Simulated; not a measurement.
Level of theory: DFT PBE, scalar-relativistic, plane waves, PAW. Settings: cutoff 420 eV, Γ-centred meshes spaced at most about 0.3 Å⁻¹, and about 0.25 Å⁻¹ or finer for metals (2π included), Gaussian smearing. No spin polarisation.

All energies are static (0 K, no zero-point motion).

Problem. Order these relaxed structures of Lu₅F by energy, lowest first, with the energy over the lowest of them.
1.

```xyz
6
Lattice="-3.4612 3.4612 3.7228 3.4612 -3.4612 3.7228 3.4612 3.4612 -3.7228" Properties=species:S:1:pos:R:3 pbc="T T T"
Lu    1.7306    1.7306    1.8614
Lu    1.7306    1.7306   -1.8614
Lu   -1.7306    1.7306    1.8614
Lu    1.7306   -1.7306    1.8614
Lu    0.0000    0.0000    3.7228
F     0.0000    0.0000    0.0000
```

2.

```xyz
6
Lattice="-3.9179 3.9179 2.9768 3.9179 -3.9179 2.9768 3.9179 3.9179 -2.9768" Properties=species:S:1:pos:R:3 pbc="T T T"
Lu    1.6737    1.6737    0.0000
Lu    2.2442    2.2442    2.9768
Lu    2.2442   -2.2442    2.9768
Lu   -2.2442    2.2442    2.9768
Lu    0.0000    0.0000    2.9768
F     0.0000    0.0000    0.0000
```

Solution. 2 (0 meV/atom), 1 (122 meV/atom). Forms: cell 2 I4/mmm; cell 1 I4/mmm. Counting Lu atoms around F (those within 1.25 times the shortest such distance or 1.15 times the sum of covalent radii, 1.27 where that leaves under three; a plus sign parts nearer from farther groups; the shortest distance is added where it exceeds 1.18 times the sum of covalent radii): cell 2 has F 4; cell 1 has F 8+2 from 3.1 Å. Both come from invented guesses. The lowest form computed isn't among them: it has space group P-62m (No. 189), 26.5 Å³/atom and lies 109 meV/atom below the best shown.

Cells relaxed within their symmetry can be saddle points. Some candidate types were left out of the draw beforehand, so a known form may be missing.
